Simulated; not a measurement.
Level of theory: DFT PBE, scalar-relativistic, plane waves, PAW. Cutoff 420 eV, Γ-centred meshes of about 0.25 Å⁻¹ or finer for metals and 0.3 Å⁻¹ for insulators (2π included), Gaussian smearing. No spin polarisation.

This relaxed B₃As₄ cell comes from a structure search over trial cells.

```cif
data_structure
_symmetry_space_group_name_H-M 'P 1'
_symmetry_Int_Tables_number 1
_cell_length_a 3.4168
_cell_length_b 3.4168
_cell_length_c 10.9105
_cell_angle_alpha 100.399
_cell_angle_beta 100.399
_cell_angle_gamma 59.086
_cell_volume 106.90
loop_
_atom_site_label
_atom_site_type_symbol
_atom_site_fract_x
_atom_site_fract_y
_atom_site_fract_z
_atom_site_occupancy
B1 B 0.91798 0.91798 0.92417 1
B2 B 0.99158 0.99158 0.08808 1
B3 B 0.11425 0.11425 0.45152 1
As1 As 0.29734 0.29734 0.63839 1
As2 As 0.75965 0.75965 0.38798 1
As3 As 0.68366 0.68366 0.15165 1
As4 As 0.22538 0.22538 0.85821 1
```

Question: Is it a true minimum?

Answer: As far as tested, yes. The phonons at Γ show no imaginary mode. (Phonon run: 10×10×4 k mesh, Gaussian smearing of 0.10 eV.) After random moves of the atoms it relaxes back. Other q points weren't tested. The optical modes at Γ run from 59 to 815 cm⁻¹. B on its first site has 1 B at 1.75 Å and 3 As at 2.08–2.10 Å; B on its second site has 1 B at 1.75 Å and 3 As at 2.07–2.09 Å; around B on its third site lie 4 As at 2.08–2.10 Å; As on its first site is surrounded by 1 B at 2.10 Å and 1 As at 2.52 Å; 3 more sites not described.

An odd number of electrons in the primitive cell allows no gap without spin; a larger cell or a magnetic state could open one. Phonons of metals hang on the k mesh and the smearing.

Wall-clock times, where recorded: PBE cell relaxation (7 atoms), 4.2 min on one thread; PBE phonon run, 5.8 min on 3 threads. They ran on Intel Xeon Platinum 8375C (Ice Lake). Launch command of the longer: `dft run input.yaml --threads 3 --pin off --max-ram 7680MiB --backend cpu --events-out ev --progress --plain --runs-dir out`. Each time covers all that its run computed. The hosts were shared with other jobs. The program was a development build.
